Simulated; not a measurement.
## Single run: ZrZn$_{3}$

Launch command:

```bash
dft run input.yaml --threads 1 --pin off --max-ram 2560MiB --backend cpu --events-out ev --progress --plain --runs-dir out
```

input.yaml:

```yaml
crystal:
  lattice:
    - [-0.05680079, 3.21636302, 3.19142287]
    - [3.19296972, 0.00968545, 3.12493664]
    - [3.22743095, 3.18433701, -0.02477478]
  atoms:
    - { symbol: Zr, position: [0.938457, 0.9617, 0.012186] }
    - { symbol: Zn, position: [0.484658, 0.531304, 0.441662] }
    - { symbol: Zn, position: [0.267138, 0.199205, 0.232902] }
    - { symbol: Zn, position: [0.752423, 0.724423, 0.729207] }
kpoints:
  mp_grid: { grid: [5, 5, 5], shift: [0.0, 0.0, 0.0] }
magnetization:
  spin_polarized: false
scf:
  occupations: { method: fermi_dirac, width: 0.1001 }
  max_iter: 75
hamiltonian:
  pseudopotentials: { kind: paw }
  xc: lda
basis:
  ecutwfc: 420
output:
  forces: true
  stress: true
  eigenvalues: true
total_charge: 6
```

Origin of the cell: a known structure type with other elements, at an estimated volume, so it need not be a known compound.

Output (shortened):

```
SCF iter   1: F=—  HF=-13941.724177 eV  Δρ=5.21e-1  dr2=1.08e2
SCF iter   2: F=—  HF=-13896.568962 eV  Δρ=2.08e-1  dr2=2.45e1
SCF iter   3: F=—  HF=-13882.800459 eV  Δρ=7.97e-2  dr2=5.11e0
SCF iter   4: F=—  HF=-13882.320648 eV  Δρ=7.99e-2  dr2=1.57e0  defer=4
[… 6 lines left out …]
SCF iter  11: F=—  HF=-13882.591231 eV  Δρ=1.34e-4  dr2=8.43e-6
SCF iter  12: F=—  HF=-13882.591227 eV  Δρ=3.52e-5  dr2=1.03e-6
SCF iter  13: F=—  HF=-13882.591226 eV  Δρ=2.25e-5  dr2=2.62e-7
SCF iter  14: F=-13882.591226 eV  HF=-13882.591226 eV  Δρ=5.66e-6  dr2=1.79e-8
SCF 1 converged in 14 iterations: F = -13882.591226 eV  dr2 = 1.79e-8
SCF converged after 14 iterations
Free energy (F): -13882.591226 eV
Harris-Foulkes:  -13882.591226 eV  (|F-HF|=6.08e-9)
Internal energy: -13882.526872 eV  (E = F + TS)
E sigma→0 (E₀):  -13882.559049 eV
Entropy (-TS):   -0.064354 eV (-16.089 meV/atom)
[… 18 lines left out …]
--- Forces (eV/Å), atoms counted from 1 ---
  atom   1  Zr    -1.088912     1.241056     3.484225
  atom   2  Zn    -0.140130     0.346103    -1.388083
  atom   3  Zn     1.020756    -0.940924    -0.989221
  atom   4  Zn     0.208294    -0.646237    -1.106947
  max |Σ_I F_I| component: 2.64e-5 eV/Å
--- Stress (GPa, compression-positive) ---
       55.963223       0.086730       0.409320
        0.086730      55.488022       1.088217
        0.409320       1.088217      56.824130
  P = ⅓ Tr σ = 56.0918 GPa (560.918 kbar)
```

Problem. What went wrong?

Solution. It holds a charge that the system can't hold: `total_charge` typed as 6. The run converged. Its numbers aren't properties of the system.

The run took 10 s of wall time on 1 CPU thread(s) of a shared host, from the program's own first density.
